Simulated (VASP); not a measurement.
# SiC (Fm-3m) in VASP: relaxation of cell and atoms with PBE

Aim: the relaxation of cell and atoms of SiC with PBE.

Everything below comes from runs of VASP 6.6.1. Logs are shortened: lines on timing, memory, paths and dates and some standing lists are left out, and cuts for length are marked.

**1. The crystal as given**

It takes space group Fm-3m (No. 225, cubic). The conventional cell has a = 4.835 Å, b = 4.835 Å, c = 4.835 Å, α = 90.00°, β = 90.00°, γ = 90.00°. Si (site symmetry m-3m) is surrounded by 6 C at 2.42 Å. C (site symmetry m-3m) is surrounded by 6 Si at 2.42 Å.

The cell was built by a generator and needn't be a form met in nature.

**2. Relaxation of cell and atoms, PBE**

Input file INCAR:

```
SYSTEM = SiC
PREC = Accurate ; ENCUT = 600
EDIFF = 1E-7 ; ISMEAR = 0
SIGMA = 0.05 ; LREAL = .False.
LASPH = .True. ; NELM = 60
ALGO = Normal ; ISIF = 3
LWAVE = .False. ; LCHARG = .False.
GGA = PE ; IBRION = 2
NSW = 60 ; EDIFFG = -0.02
```

Input file KPOINTS:

```
Automatic mesh
0
Gamma
  10 10 10
  0 0 0
```

Input file POSCAR:

```
SiC
1.0
    0.0000000000      2.4175119100      2.4175119100
    2.4175119100      0.0000000000      2.4175119100
    2.4175119100      2.4175119100      0.0000000000
Si C
1 1
Direct
    0.0000000000      0.0000000000      0.0000000000
    0.5000000000      0.5000000000      0.5000000000
```

Potentials or basis: VASP PAW PBE potentials, release 64 (Si, C).

Run with:

```
$ cat potpaw_PBE.64/Si/POTCAR potpaw_PBE.64/C/POTCAR > POTCAR
$ mpirun -np 1 vasp_std > vasp.out
```

OUTCAR:

```text
SYSTEM = SiC
   PREC = Accurate
   ENCUT = 600
   EDIFF = 1E-7
   ISMEAR = 0
   LREAL = .False.
   LASPH = .True.
   NELM = 60
   ISIF = 3
   GGA = PE
   IBRION = 2
   NSW = 60
   EDIFFG = -0.02

 ion  position               nearest neighbor table
   1  0.000  0.000  0.000-   2 2.42   2 2.42   2 2.42   2 2.42   2 2.42   2 2.42
   2  0.500  0.500  0.500-   1 2.42   1 2.42   1 2.42   1 2.42   1 2.42   1 2.42

  LATTYP: Found a face centered cubic cell.
 ALAT       =     4.8350238200

  Lattice vectors:

 A1 = (   0.0000000000,   2.4175119100,   2.4175119100)
 A2 = (   2.4175119100,   0.0000000000,   2.4175119100)
 A3 = (   2.4175119100,   2.4175119100,   0.0000000000)

Analysis of symmetry for initial positions (statically):
=====================================================================
 Subroutine PRICEL returns:
 Original cell was already a primitive cell.

 Routine SETGRP: Setting up the symmetry group for a
 face centered cubic supercell.

 Subroutine GETGRP returns: Found 48 space group operations
 (whereof 48 operations were pure point group operations)
 out of a pool of 48 trial point group operations.

The static configuration has the point symmetry O_h .

Analysis of symmetry for dynamics (positions and initial velocities):
=====================================================================
 Subroutine PRICEL returns:
 Original cell was already a primitive cell.

 Routine SETGRP: Setting up the symmetry group for a
 face centered cubic supercell.

 Subroutine GETGRP returns: Found 48 space group operations
 (whereof 48 operations were pure point group operations)
 out of a pool of 48 trial point group operations.

The dynamic configuration has the point symmetry O_h .

 Subroutine INISYM returns: Found 48 space group operations
 (whereof 48 operations are pure point group operations),
 and found     1 'primitive' translations

----------------------------------------------------------------------------------------

                                     Primitive cell

  volume of cell :      28.2576

  direct lattice vectors                    reciprocal lattice vectors
     0.000000000  2.417511910  2.417511910    -0.206824214  0.206824214  0.206824214
     2.417511910  0.000000000  2.417511910     0.206824214 -0.206824214  0.206824214
     2.417511910  2.417511910  0.000000000     0.206824214  0.206824214 -0.206824214

  length of vectors
     3.418878130  3.418878130  3.418878130     0.358230046  0.358230046  0.358230046

  position of ions in fractional coordinates (direct lattice)
     0.000000000  0.000000000  0.000000000
     0.500000000  0.500000000  0.500000000

  ion indices of the primitive-cell ions
   primitive index   ion index
[... 73 lines left out ...]
   NELM   =     60;   NELMIN=  2; NELMDL= -5     # of ELM steps
   EDIFF  = 0.1E-06   stopping-criterion for ELM
   LREAL  =      F    real-space projection
   EDIFFG = -.2E-01   stopping-criterion for IOM
   NSW    =     60    number of steps for IOM
   IBRION =      2    ionic relax: 0-MD 1-quasi-New 2-CG
   NFREE  =      1    steps in history (QN), initial steepest desc. (CG)
   ISIF   =      3    stress and relaxation
   ISYM   =      2    0-nonsym 1-usesym 2-fastsym
   POTIM  = 0.5000    time-step for ionic-motion
   TEBEG  =    0.0;   TEEND  =   0.0 temperature during run
   PSTRESS=    0.0 pullay stress
   NELECT =       8.0000    total number of electrons
   NUPDOWN=      -1.0000    fix difference up-down
   EMIN   =  10.00;   EMAX   =-10.00  energy-range for DOS
[... 5 lines left out ...]
     AMIX     =   0.40;   BMIX     =  1.00
     AMIX_MAG =   1.60;   BMIX_MAG =  1.00
  volume/ion in A,a.u.               =      14.13        95.35
  Fermi-wavevector in a.u.,A,eV,Ry     =   1.074961  2.031383 15.722104  1.155542
  Thomas-Fermi vector in A             =   2.210804
   LORBIT       =      0    0 simple, 1 ext, 2 COOP (PROOUT), +10 PAW based schemes
   GGA     = PE    functional components
   LHFCALC =     F    Hartree Fock is set to
   AEXX    =    0.0000 exact exchange contribution
   IVDW    =     0    specifies the selected vdW correction
   LEPSILON=     F    determine dielectric tensor
   LRPA    =     F    only Hartree local field effects (RPA)
 conjugate gradient relaxation of ions
 non-spin polarized calculation
 Gauss-broadening in eV      SIGMA  =   0.05
  energy-cutoff  :      600.00
  volume of cell :       28.26
 maximum number of plane-waves:       960
   NGX = 13   NGY = 13   NGZ = 13

--------------------------------------- Ionic step        1  -------------------------------------------

 number of electron       8.0000000 magnetization

 Free energy of the ion-electron system (eV)
  ---------------------------------------------------
  ext. energy  EPLUGINS =         0.00000000
  ---------------------------------------------------
  free energy    TOTEN  =       -11.32260357 eV

  energy without entropy =      -11.32122936  energy(sigma->0) =      -11.32191646

 E-fermi :   5.4564     XC(G=0): -10.4308

 val. band max:        5.4025619519   @ k =  -0.4000   0.1000   0.0000
 cond. band min:       5.4683501691   @ k =   0.3000   0.0000   0.0000
 fundamental gap:      0.0657882173
 Fermi energy:         5.4563865269

 k-point     1 :       0.0000    0.0000    0.0000
  band No.  band energies     occupation
      1      -7.6898      2.00000
      2       5.5909      0.00014
      3       5.5909      0.00014
      4       5.5909      0.00014
      5       5.7269      0.00000
      6      13.0516      0.00000
      7      13.0516      0.00000
      8      13.0516      0.00000
[... 354 lines left out ...]
  FREE ENERGIE OF THE ION-ELECTRON SYSTEM (eV)
  ---------------------------------------------------
  free  energy   TOTEN  =       -13.5863219873 eV

  energy  without entropy=      -13.5850410506  energy(sigma->0) =      -13.58568152

[... ionic steps 4 to 12 ...]

--------------------------------------- Ionic step       13  -------------------------------------------

 number of electron       8.0000000 magnetization

------------------------ aborting loop because EDIFF is reached ----------------------------------------
[... 67 lines left out ...]
--------------------------------------- Ionic step       15  -------------------------------------------

 number of electron       8.0000000 magnetization

 Free energy of the ion-electron system (eV)
  ---------------------------------------------------
  ext. energy  EPLUGINS =         0.00000000
  ---------------------------------------------------
  free energy    TOTEN  =       -13.58636365 eV

  energy without entropy =      -13.58503297  energy(sigma->0) =      -13.58569831

 E-fermi :  12.1953     XC(G=0): -12.6639

 val. band max:       12.1922305987   @ k =   0.5000   0.4000   0.0000
 cond. band min:      12.2785006141   @ k =   0.0000   0.0000   0.0000
 fundamental gap:      0.0862700155
 Fermi energy:        12.1953200493

 k-point     1 :       0.0000    0.0000    0.0000
  band No.  band energies     occupation
      1      -6.0980      2.00000
      2      12.2785      0.01864
      3      12.2785      0.01864
      4      12.2785      0.01864
      5      19.6178      0.00000
      6      21.2274      0.00000
      7      21.2274      0.00000
      8      21.2274      0.00000
[... 282 lines left out ...]
  FREE ENERGIE OF THE ION-ELECTRON SYSTEM (eV)
  ---------------------------------------------------
  free  energy   TOTEN  =       -13.5863636470 eV

  energy  without entropy=      -13.5850329650  energy(sigma->0) =      -13.58569831

 reached required accuracy - stopping structural energy minimisation
```

Wall time 44 s (1 thread of Intel Xeon Platinum 8488C (Sapphire Rapids), shared host); peak memory 0.16 GiB.

What came out:

| Item | Value |
| --- | --- |
| Free energy | -13.5864 eV |
| Relaxed volume | 8.36 Å³/atom |
| Relaxed cell | a = 2.870 Å, b = 2.870 Å, c = 2.870 Å, α = 60.00°, β = 60.00°, γ = 60.00° |
| Space group after relaxing (to 0.05 Å) | Fm-3m (No. 225) |
| Energy gained by relaxing | 1131.9 meV/atom |
| Ionic steps | 15 |
| Pressure after relaxing | 0.2 GPa |
| Band gap on the k mesh | none (metal or under the smearing width) |

Step by step:
| step | energy change (eV) | largest force (eV/Å) | pressure (GPa) | volume (Å³) |
| --- | --- | --- | --- | --- |
| 1 | 0.0000 | 0.0000 | -38.36 | 28.26 |
| 2 | -2.2627 | 0.0000 | 2.02 | 16.56 |
| 3 | -2.2637 | 0.0000 | 0.42 | 16.69 |
| 4 | -2.2631 | 0.0000 | -1.52 | 16.89 |
| 5 | -2.2631 | 0.0000 | -1.48 | 16.88 |
| 6 | -2.2632 | 0.0000 | -1.33 | 16.87 |
| 7 | -2.2632 | 0.0000 | -1.33 | 16.87 |
| 8 | -2.2632 | 0.0000 | -1.32 | 16.87 |
| 9 | -2.2632 | 0.0000 | -1.31 | 16.87 |
| 10 | -2.2633 | 0.0000 | -1.29 | 16.86 |
| 11 | -2.2633 | 0.0000 | -1.24 | 16.86 |
| 12 | -2.2634 | 0.0000 | -1.14 | 16.85 |
| 13 | -2.2635 | 0.0000 | -0.94 | 16.83 |
| 14 | -2.2637 | 0.0000 | -0.56 | 16.79 |
| 15 | -2.2638 | 0.0000 | 0.20 | 16.72 |

Final structure:
```
CELL_PARAMETERS angstrom
0.00000 2.02938 2.02938
2.02938 0.00000 2.02938
2.02938 2.02938 0.00000
ATOMIC_POSITIONS crystal
Si 0.00000 0.00000 0.00000
C 0.50000 0.50000 0.50000
```

Levels at points of the mesh, in eV from the Fermi level:
| k point | band 1 | band 2 | band 3 | band 4 | band 5 | band 6 | band 7 | band 8 |
| --- | --- | --- | --- | --- | --- | --- | --- | --- |
| (0.00, 0.00, 0.00) | -18.29 | 0.08 | 0.08 | 0.08 | 7.42 | 9.03 | 9.03 | 9.03 |
| (0.50, 0.00, 0.00) | -13.15 | -11.40 | -0.95 | -0.95 | 5.32 | 5.32 | 5.95 | 9.60 |
| (0.50, 0.50, 0.00) | -11.40 | -9.65 | -4.19 | -4.19 | -0.90 | 2.66 | 14.81 | 14.81 |

Caveat: the volume moved by over 15 % at a fixed basis, so the end points are rough.

**3. The reference run**

An earlier run on the cell as given: functional PBE; potentials or basis VASP PAW PBE potentials, release 64 (Si, C); cutoff 520 eV; k mesh 10 × 10 × 10; occupations fermi-dirac, width 0.05 eV; no spin polarisation.

- Pressure: -38.3 GPa
- Band gap on the k mesh: none (metal or under the smearing width)
